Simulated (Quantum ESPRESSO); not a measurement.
# BAs (F-43m): zone-centre phonons, part 2 of 4

Which modes does BAs (F-43m) have at the zone centre?

Quantum ESPRESSO 7.5; DFT LDA, scalar-relativistic, plane waves, PseudoDojo norm-conserving pseudopotentials.

So far. Step 2 (A first look): A gap of 1.2 eV opens on this mesh, so the crystal is taken as an insulator; the start stands at -3.9 GPa. Step 4 (Ground state): The cell stands at -0.009 GPa, close enough for phonons.

**5. Linear response at Γ**

At q = 0 one unit cell holds all displacements; symmetry groups them into irreducible representations that are solved one by one. The response to a field gives ε∞ and the Born charges, which polar modes need.

The input, ph.in:

```
phonons
&INPUTPH
  prefix = 'x'
  outdir = './tmp'
  fildyn = 'g.dyn'
  tr2_ph = 1.0d-18
  epsil  = .true.
/
0.000000000000 0.000000000000 0.000000000000
```

Launch:

```bash
OMP_NUM_THREADS=1 mpirun -n 4 ph.x -nk 4 -in ph.in > ph.out
```

Log:

```text
[banners, grids, parts of the stress and lines that vanish by symmetry left out]
[banner, memory and clock lines left out]
Program PHONON v.7.5

     ./tmp/x.save/

     IMPORTANT: XC functional enforced from input :
     Exchange-correlation= PW
                           (   1   4   0   0   0   0   0)
     Any further DFT definition will be discarded
     Please, verify this is what you really want

     G-vector sticks info

     Reading collected, re-writing distributed wavefunctions in ./tmp/

     Number and degeneracy of irreps per q-point
       N         xq(1)         xq(2)         xq(3)   N irreps
       1   0.000000000   0.000000000   0.000000000       2
        3   3

     Calculation of q =    0.0000000   0.0000000   0.0000000

     phonons

     bravais-lattice index     =            0
     lattice parameter (alat)  =       6.3229  a.u.
     unit-cell volume          =     178.7479 (a.u.)^3
     number of atoms/cell      =            2
     number of atomic types    =            2
     kinetic-energy cut-off    =      88.0000  Ry
     charge density cut-off    =     352.0000  Ry
     convergence threshold     =      1.0E-18
     beta                      =       0.7000
     number of iterations used =            4
     Exchange-correlation= PW
                           (   1   4   0   0   0   0   0)

     celldm(1)=    6.32293  celldm(2)=    0.00000  celldm(3)=    0.00000
     celldm(4)=    0.00000  celldm(5)=    0.00000  celldm(6)=    0.00000

     crystal axes: (cart. coord. in units of alat)
               a(1) = ( -0.7071  0.0000  0.7071 )
               a(2) = (  0.0000  0.7071  0.7071 )
               a(3) = ( -0.7071  0.7071  0.0000 )

     reciprocal axes: (cart. coord. in units 2 pi/alat)
               b(1) = ( -0.7071 -0.7071  0.7071 )
               b(2) = (  0.7071  0.7071  0.7071 )
               b(3) = ( -0.7071  0.7071 -0.7071 )

     Atoms inside the unit cell:

     Cartesian axes

     site n.  atom      mass           positions (alat units)
        1  B      10.8100   tau(    1) = (    0.00000    0.00000    0.00000  )
        2  As     74.9216   tau(    2) = (   -0.35355    0.35355    0.35355  )

     Computing dynamical matrix for
                    q = (   0.0000000   0.0000000   0.0000000 )

     25 Sym.Ops. (with q -> -q+G )

     G cutoff =  356.4677  (  19891 G-vectors)     FFT grid: ( 40, 40, 40)
     number of k points=    72
                       cart. coord. in units 2pi/alat
        k(    1) = (   0.0000000   0.0000000   0.0000000), wk =   0.0011574
        k(    2) = (  -0.0589256   0.0589256  -0.0589256), wk =   0.0092593
        k(    3) = (  -0.1178511   0.1178511  -0.1178511), wk =   0.0092593
        [... further k-points left out ...]

     PseudoPot. # 1 for B  read from file:
     ./pseudo/B.upf
     Pseudo is Norm-conserving + core correction, Zval =  3.0
     Using radial grid of 1498 points,  4 beta functions with:
                l(1) =   0
                l(2) =   0
                l(3) =   1
                l(4) =   1

     PseudoPot. # 2 for As read from file:
     ./pseudo/As.upf
     Pseudo is Norm-conserving + core correction, Zval = 15.0
     Using radial grid of 1326 points,  6 beta functions with:
                l(1) =   0
                l(2) =   0
                l(3) =   1
                l(4) =   1
                l(5) =   2
                l(6) =   2

     Mode symmetry, T_d (-43m)  point group:

     Electric field:
     Dielectric constant
     Born effective charges as d Force / d E

     Atomic displacements:
     There are    2 irreducible representations

     Representation     1      3 modes -  To be done

     Representation     2      3 modes -  To be done

     Alpha used in Ewald sum =   2.8000

     Electric Fields Calculation

      iter #   1   av.it.:   8.1
      thresh= 1.000E-02 alpha_mix =  0.700 |ddv_scf|^2 =  9.277E-08

      iter #   2   av.it.:  14.7
      thresh= 3.046E-05 alpha_mix =  0.700 |ddv_scf|^2 =  3.880E-09

      iter #   3   av.it.:  15.3
      thresh= 6.229E-06 alpha_mix =  0.700 |ddv_scf|^2 =  2.736E-10

      iter #   4   av.it.:  14.9
      thresh= 1.654E-06 alpha_mix =  0.700 |ddv_scf|^2 =  2.568E-12

      iter #   5   av.it.:  14.6
      thresh= 1.603E-07 alpha_mix =  0.700 |ddv_scf|^2 =  1.320E-13

      iter #   6   av.it.:  14.7
      thresh= 3.633E-08 alpha_mix =  0.700 |ddv_scf|^2 =  5.598E-16

      iter #   7   av.it.:  14.6
      thresh= 2.366E-09 alpha_mix =  0.700 |ddv_scf|^2 =  2.869E-17

      iter #   8   av.it.:  14.9
      thresh= 5.356E-10 alpha_mix =  0.700 |ddv_scf|^2 =  3.021E-20

     End of electric fields calculation

          Dielectric constant in cartesian axis

          (       9.634004381      -0.000000000       0.000000000 )
          (       0.000000000       9.634004381      -0.000000000 )
          (      -0.000000000      -0.000000000       9.634004381 )

          Effective charges (d Force / dE) in cartesian axis without acoustic sum rule applied (asr)

           atom    1  B     Mean Z*:       -0.54086
      Ex  (       -0.54086       -0.00000       -0.00000 )
      Ey  (       -0.00000       -0.54086       -0.00000 )
      Ez  (        0.00000        0.00000       -0.54086 )
           atom    2  As    Mean Z*:        0.53610
      Ex  (        0.53610        0.00000        0.00000 )
      Ey  (        0.00000        0.53610        0.00000 )
      Ez  (       -0.00000        0.00000        0.53610 )

          Effective charges Sum: Mean:       -0.00476
             -0.00476        0.00000       -0.00000
              0.00000       -0.00476        0.00000
              0.00000        0.00000       -0.00476

          Effective charges (d Force / dE) in cartesian axis with asr applied:
           atom    1  B     Mean Z*:       -0.53848
      E*x (       -0.53848       -0.00000       -0.00000 )
      E*y (       -0.00000       -0.53848       -0.00000 )
      E*z (        0.00000       -0.00000       -0.53848 )
           atom    2  As    Mean Z*:        0.53848
      E*x (        0.53848        0.00000        0.00000 )
      E*y (        0.00000        0.53848        0.00000 )
      E*z (       -0.00000        0.00000        0.53848 )

     Representation #   1 modes #   1   2   3

     Self-consistent Calculation

      iter #   1   av.it.:  10.9
      thresh= 1.000E-02 alpha_mix =  0.700 |ddv_scf|^2 =  6.853E-06

      iter #   2   av.it.:  15.5
      thresh= 2.618E-04 alpha_mix =  0.700 |ddv_scf|^2 =  1.024E-06

      iter #   3   av.it.:  15.0
      thresh= 1.012E-04 alpha_mix =  0.700 |ddv_scf|^2 =  1.072E-09

      iter #   4   av.it.:  14.9
      thresh= 3.274E-06 alpha_mix =  0.700 |ddv_scf|^2 =  2.366E-11

      iter #   5   av.it.:  13.9
      thresh= 4.865E-07 alpha_mix =  0.700 |ddv_scf|^2 =  4.924E-13

      iter #   6   av.it.:  14.8
      thresh= 7.017E-08 alpha_mix =  0.700 |ddv_scf|^2 =  4.121E-15

      iter #   7   av.it.:  14.0
      thresh= 6.420E-09 alpha_mix =  0.700 |ddv_scf|^2 =  1.365E-16

      iter #   8   av.it.:  14.7
      thresh= 1.168E-09 alpha_mix =  0.700 |ddv_scf|^2 =  8.218E-19

     End of self-consistent calculation

     Convergence has been achieved

     Representation #   2 modes #   4   5   6

     Self-consistent Calculation

      iter #   1   av.it.:   6.9
      thresh= 1.000E-02 alpha_mix =  0.700 |ddv_scf|^2 =  2.847E-08

      iter #   2   av.it.:  14.6
      thresh= 1.687E-05 alpha_mix =  0.700 |ddv_scf|^2 =  1.878E-10

      iter #   3   av.it.:  15.2
      thresh= 1.370E-06 alpha_mix =  0.700 |ddv_scf|^2 =  1.408E-11

      iter #   4   av.it.:  15.1
      thresh= 3.752E-07 alpha_mix =  0.700 |ddv_scf|^2 =  1.266E-12

      iter #   5   av.it.:  15.0
      thresh= 1.125E-07 alpha_mix =  0.700 |ddv_scf|^2 =  2.514E-15

      iter #   6   av.it.:  15.1
      thresh= 5.014E-09 alpha_mix =  0.700 |ddv_scf|^2 =  2.851E-17

      iter #   7   av.it.:  15.0
      thresh= 5.340E-10 alpha_mix =  0.700 |ddv_scf|^2 =  8.238E-19

     End of self-consistent calculation

     Convergence has been achieved

     Number of q in the star =    1
     List of q in the star:
          1   0.000000000   0.000000000   0.000000000

          Dielectric constant in cartesian axis

          (       9.634004381      -0.000000000       0.000000000 )
          (       0.000000000       9.634004381      -0.000000000 )
          (      -0.000000000      -0.000000000       9.634004381 )

          Effective charges (d Force / dE) in cartesian axis without acoustic sum rule applied (asr)

           atom    1  B     Mean Z*:       -0.54086
      Ex  (       -0.54086       -0.00000       -0.00000 )
      Ey  (       -0.00000       -0.54086       -0.00000 )
      Ez  (        0.00000        0.00000       -0.54086 )
           atom    2  As    Mean Z*:        0.53610
      Ex  (        0.53610        0.00000        0.00000 )
      Ey  (        0.00000        0.53610        0.00000 )
      Ez  (       -0.00000        0.00000        0.53610 )

          Effective charges Sum: Mean:       -0.00476
             -0.00476        0.00000       -0.00000
              0.00000       -0.00476        0.00000
              0.00000        0.00000       -0.00476

          Effective charges (d Force / dE) in cartesian axis with asr applied:
           atom    1  B     Mean Z*:       -0.53848
      E*x (       -0.53848       -0.00000       -0.00000 )
      E*y (       -0.00000       -0.53848       -0.00000 )
      E*z (        0.00000       -0.00000       -0.53848 )
           atom    2  As    Mean Z*:        0.53848
      E*x (        0.53848        0.00000        0.00000 )
      E*y (        0.00000        0.53848        0.00000 )
      E*z (       -0.00000        0.00000        0.53848 )

     Diagonalizing the dynamical matrix

     q = (    0.000000000   0.000000000   0.000000000 )

 **************************************************************************
     freq (    1) =       0.099910 [THz] =       3.332656 [cm-1]
     freq (    2) =       0.099910 [THz] =       3.332656 [cm-1]
     freq (    3) =       0.099910 [THz] =       3.332656 [cm-1]
     freq (    4) =      21.003257 [THz] =     700.593258 [cm-1]
     freq (    5) =      21.003257 [THz] =     700.593258 [cm-1]
     freq (    6) =      21.003257 [THz] =     700.593258 [cm-1]
 **************************************************************************

     Mode symmetry, T_d (-43m)  point group:

     freq (   1-   3) =          3.3  [cm-1]   --> T_2  G_15 P_4   I+R
     freq (   4-   6) =        700.6  [cm-1]   --> T_2  G_15 P_4   I+R
```

Elapsed: 3 min, on 4 MPI ranks of Arm Neoverse V2, shared host.

Read from the output:

- miss of the charge sum rule: 0.004760 e
- largest acoustic frequency at the zone centre before the sum rule: 3.33 cm⁻¹
- highest optical zone-centre mode (no LO-TO term): 700.6 cm⁻¹
- lowest optical zone-centre mode: 700.6 cm⁻¹
- mean high-frequency dielectric constant: 9.634
- largest Born charge in size (third of the trace): 0.5409 e

Born charge (rows field, columns displacement), before the sum rule (e), principal values of the symmetric part by kind of site:

| atom | atoms with these values | low | middle | high | mean |
| --- | --- | --- | --- | --- | --- |
| B1 | 1 | -0.5409 | -0.5409 | -0.5409 | -0.5409 |
| As2 | 1 | 0.5361 | 0.5361 | 0.5361 | 0.5361 |

In full for B1:

```
-0.5409  0.0000  0.0000
 0.0000 -0.5409  0.0000
 0.0000  0.0000 -0.5409
```

High-frequency dielectric tensor:

```
9.63 0.00 0.00
0.00 9.63 0.00
0.00 0.00 9.63
```

The acoustic modes at Γ come out as far as 3.3 cm⁻¹ from zero, where they should vanish, a small numerical error; the Born charges miss their sum rule by 0.0048 e, which is good.

**6. Zone-centre analysis**

A rigid shift of the crystal must cost nothing, but grids and finite bases break this; the acoustic sum rule is imposed before the matrix is diagonalised again. With Born charges the intensities follow, and the static dielectric tensor.

The input, dynmat.in:

```
&INPUT
  fildyn = 'g.dyn'
  asr    = 'simple'
  fileig = 'dynmat.eig'
  lperm  = .true.
/
```

Launch:

```bash
dynmat.x -in dynmat.in > dynmat.out
```

Log:

```text
[banner, memory and clock lines left out]
Program DYNMAT v.7.5

     Reading Dynamical Matrix from file g.dyn
     ...Force constants read
     ...epsilon and Z* read
     A direction for q was not specified:TO-LO splitting will be absent

     Polarizability (A^3 units)
     multiply by 0.257865 for Clausius-Mossotti correction
        18.198967    0.000000   -0.000000
        -0.000000   18.198967   -0.000000
         0.000000   -0.000000   18.198967

     IR activities are in (D/A)^2/amu units

# mode   [cm-1]    [THz]      IR
    1      0.00    0.0000    0.0000
    2      0.00    0.0000    0.0000
    3      0.00    0.0000    0.0000
    4    700.58   21.0028    0.7081
    5    700.58   21.0028    0.7081
    6    700.58   21.0028    0.7081

Electronic dielectric permittivity tensor (relative, adimensional)
         9.634004    0.000000   -0.000000
        -0.000000    9.634004   -0.000000
         0.000000   -0.000000    9.634004

 ... with zone-center polar mode contributions
         9.750180    0.000000    0.000000
         0.000000    9.750180    0.000000
         0.000000    0.000000    9.750180
```

Elapsed: 0.48 s, on 1 thread.

This step gave:

```
mean static dielectric constant : 9.750
```

Unit eigenvectors of the mass-weighted matrix after the sum rule; no LO-TO term. Modes at Γ, with each element's share of the kinetic energy:

| mode | frequency (cm⁻¹) | symmetry | B % | As % |
| --- | --- | --- | --- | --- |
| 1 | 0.0 | acoustic | 13 | 87 |
| 2 | 0.0 | acoustic | 13 | 87 |
| 3 | 0.0 | acoustic | 13 | 87 |
| 4 | 700.6 | T2 | 87 | 13 |
| 5 | 700.6 | T2 | 87 | 13 |
| 6 | 700.6 | T2 | 87 | 13 |

Displacements in mode 4 (700.6 cm⁻¹), the largest set to 1:
```
B1   0.00  0.00  1.00
As2  0.00  0.00 -0.14
```

Degenerate modes summed, no LO-TO term. Infrared lines, with heights relative to the strongest:

| position (cm⁻¹) | lines merged | label | IR intensity, relative |
| --- | --- | --- | --- |
| 701 | 3 | T2 | 100 |

Static dielectric tensor (ions relaxed, fixed cell):

```
9.75 0.00 0.00
0.00 9.75 0.00
0.00 0.00 9.75
```

The rule moves no optical mode by more than 0.1 cm⁻¹.

**7. Modes along a direction of q (1 0 0)**

A longitudinal polar mode sets up a macroscopic field that stiffens it; the term hangs on the direction from which q goes to zero.

The input, dynmat.in:

```
&INPUT
  fildyn = 'g.dyn'
  asr    = 'simple'
  fileig = 'dynmat.eig'
  q(1)   = 1.0
  q(2)   = 0.0
  q(3)   = 0.0
/
```

Launch:

```bash
dynmat.x -in dynmat.in > dynmat.out
```

Log:

```text
[banner, memory and clock lines left out]
Program DYNMAT v.7.5

     Reading Dynamical Matrix from file g.dyn
     ...Force constants read
     ...epsilon and Z* read

     Polarizability (A^3 units)
     multiply by 0.257865 for Clausius-Mossotti correction
        18.198967    0.000000   -0.000000
        -0.000000   18.198967   -0.000000
         0.000000   -0.000000   18.198967

     IR activities are in (D/A)^2/amu units

# mode   [cm-1]    [THz]      IR
    1     -0.00   -0.0000    0.0000
    2     -0.00   -0.0000    0.0000
    3      0.00    0.0000    0.0000
    4    700.58   21.0028    0.7081
    5    700.58   21.0028    0.7081
    6    704.79   21.1291    0.7081
```

It took 0.47 s on 1 thread.

Read from the output:

* highest mode moved by the LO-TO term: 704.8 cm⁻¹

Zone-centre frequencies as printed; negative means imaginary. Modes:

| mode | frequency (cm⁻¹) |
| --- | --- |
| 1 | 0 |
| 2 | 0 |
| 3 | 0 |
| 4 | 700.6 |
| 5 | 700.6 |
| 6 | 704.8 |

The field moves one mode, from 701 to 705 cm⁻¹; the others stay.

**8. Self-consistent run for the response, volume × 0.94**

Bonds stiffen under compression, so frequencies follow the volume; the atoms are not relaxed anew.

The input, scf.in:

```
&CONTROL
  calculation = 'scf'
  prefix      = 'x'
  outdir      = './tmp'
  pseudo_dir  = './pseudo'
  tprnfor     = .true.
  tstress     = .true.
/
&SYSTEM
  ibrav       = 0
  nat         = 2
  ntyp        = 2
  ecutwfc     = 88.0
  occupations = 'fixed'
  nbnd        = 11
/
&ELECTRONS
  conv_thr         = 1.0d-12
  mixing_beta      = 0.7
  electron_maxstep = 100
/
ATOMIC_SPECIES
 B      10.8100  B.upf
 As     74.9216  As.upf
CELL_PARAMETERS angstrom
    -2.317647569    0.000000000    2.317647569
     0.000000000    2.317647569    2.317647569
    -2.317647569    2.317647569    0.000000000
ATOMIC_POSITIONS crystal
 B      0.000000000   0.000000000   0.000000000
 As     0.250000000   0.250000000   0.250000000
K_POINTS automatic
 12 12 12 0 0 0
```

Launch:

```bash
OMP_NUM_THREADS=1 mpirun -n 4 pw.x -nk 4 -in scf.in > scf.out
```

Log:

```text
[banners, grids, parts of the stress and lines that vanish by symmetry left out]
[banner, memory and clock lines left out]
Program PWSCF v.7.5

[...]
kinetic-energy cutoff     =      88.0000  Ry
     charge density cutoff     =     352.0000  Ry
     scf convergence threshold =      1.0E-12
[...]
Exchange-correlation= SLA  PW   NOGX NOGC
                           (   1   4   0   0   0   0   0)
[...]
24 Sym. Ops. (no inversion) found
[...]
number of k points=    72
[...]
c_bands:  1 eigenvalues not converged
     c_bands:  1 eigenvalues not converged
[...]
End of self-consistent calculation
[...]
highest occupied, lowest unoccupied level (ev):    12.5728   13.6370
!    total energy              =    -217.86739507 Ry
[...]
convergence has been achieved in  10 iterations
[...]
atom    1 type  1   force =     0.00000000    0.00000000    0.00000000
     atom    2 type  2   force =     0.00000000   -0.00000000   -0.00000000
     Total force =     0.000000     Total SCF correction =     0.000000
[...]
total   stress  (Ry/bohr**3)                   (kbar)     P=      102.80
[...]
XML data file, charge density, pseudopotentials, collected wavefunctions
```

The job ended after 8.4 s (4 MPI ranks; 33 s of CPU time).

Read from the output:

```yaml
volume_per_atom: 12.45 Å³
pressure: 10.28 GPa
gap_on_the_k_mesh: 1.064 eV
```

[end of part 2 of 4]

[Host names and launcher messages were left out of these logs when they were recorded.]

[Logs are printed without paths, hosts, clocks, repeated set-up lines and the standing remarks that a program may print on its own settings, such as how far it seeks lower states.]

[Hosts, paths, dates, database ids (printed as entryN), source tags and the programs' standing remarks are cut or masked in the printed files.]
